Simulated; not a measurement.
**SrCo₂P₂ (ThCr2Si2-type structure)**

Level of theory: DFT, r²SCAN, scalar-relativistic, collinear spin; plane waves to 500 eV with PAW datasets, 10×10×10 k-mesh, Gaussian smearing of 0.05 eV; PAW files: the program's generated set soft_2.

```
Sr Co P
1.0
    -1.89314    1.89314    5.73837
     1.89314   -1.89314    5.73837
     1.89314    1.89314   -5.73837
Sr Co P
1 2 2
Direct
  0.00000 0.00000 0.00000
  0.75000 0.25000 0.50000
  0.25000 0.75000 0.50000
  0.34642 0.34642 0.00000
  0.65358 0.65358 0.00000
```

The start was a prototype's sites filled with these elements; the Crystallography Open Database holds the compound in this structure.

Magnetic state: ferromagnetic, site spin moments Co 0.55 μB.

The cell has space group I4/mmm (read at 0.01 Å). In it the stress is 0.00, 0.00, -0.01, 0.00, 0.00, 0.00 GPa and the largest force component 0.001 eV/Å. Each change below starts from this cell, without further relaxation. Stress is in GPa, positive in compression, in the order xx, yy, zz, yz, xz, xy; energies are counted from the cell above and are free energies with the smearing's entropy, which match forces and stress in a metal.

Question: What happens when atom 2 (Co) is moved by 0.20 Å along z?

Answer: The energy changes by 190.1 meV per cell, and the force on it along the shift is -1.881 eV/Å (−F/u = 9.41 eV/Å²). Stress: -1.55, 4.17, 0.11, 0.00, 0.00, 0.00. Spin moments: Co 0.57, 0.58 μB.
```tsv
atom	Fx (eV/Å)	Fy	Fz
Sr1	0.000	0.000	0.312
Co2	0.000	0.000	-1.881
Co3	0.000	0.000	0.084
P4	0.000	0.000	0.835
P5	0.000	0.000	0.651
```
In a harmonic crystal the energy would rise by −½F·u = ½ × 9.41 × 0.20² eV = 188.1 meV, which matches.

Question: What stress follows from an engineering strain of -1 % in zz, atoms carried along?

Answer: 0.97, 0.97, 1.35, 0.00, 0.00, 0.00 GPa; the energy changes by 3.4 meV per cell.
```tsv
atom	Fx (eV/Å)	Fy	Fz
Sr1	0.000	0.000	0.000
Co2	0.000	0.000	0.000
Co3	0.000	0.000	0.000
P4	0.000	0.000	0.104
P5	0.000	0.000	-0.104
```
The change of the stress over the strain gives a clamped-atom stiffness of about 137 GPa for this component, a secant value that lies under the elastic constant in tension and over it in compression, by several per cent for each per cent of strain.
In a harmonic crystal the energy would rise by V(½Cε² − σ₀ε), with σ₀ the stress of the unstrained cell, = 3.4 meV, which matches.

The run wasn't fully tested for a lower electronic state. Site moments are of spin, integrated over atomic spheres.

The displacement response is governed by the Co–P bonds. Moving Co along z shortens its bonds to one P pair and stretches those to the other; because the two pairs lie in perpendicular vertical planes, yy goes into compression (4.17 GPa) and xx into tension (-1.55 GPa). Most of the balancing force falls on P, with little on the other Co.

Under compression along c, the P atoms are pushed away from the Co layers and towards each other across the Sr layer. This suggests that the Co–P framework resists shortening more strongly than the open interlayer P–P gap, so internal relaxation would soften the axial response. The sizeable in-plane stress reflects the inclined Co–P bonds, which couple the axes despite the layered structure.

The ferromagnetic moment of 0.55 μB conflicts with the known paramagnetism of SrCo₂P₂, an exchange-enhanced metal without long-range order. r²SCAN probably overestimates the exchange splitting of the itinerant Co 3d states and misses the spin fluctuations that suppress order.

Cost: 3 timed runs behind this (inputs of 5 atoms) took 56 s to 2.2 min of wall time each, on 4 threads of Arm Neoverse V1. Launch command: `dft run input.yaml --threads 4 --pin off --max-ram 7168MiB --backend cpu --events-out ev --progress --plain --runs-dir out`. The hosts were shared, so the times are rough. The program was a development build.
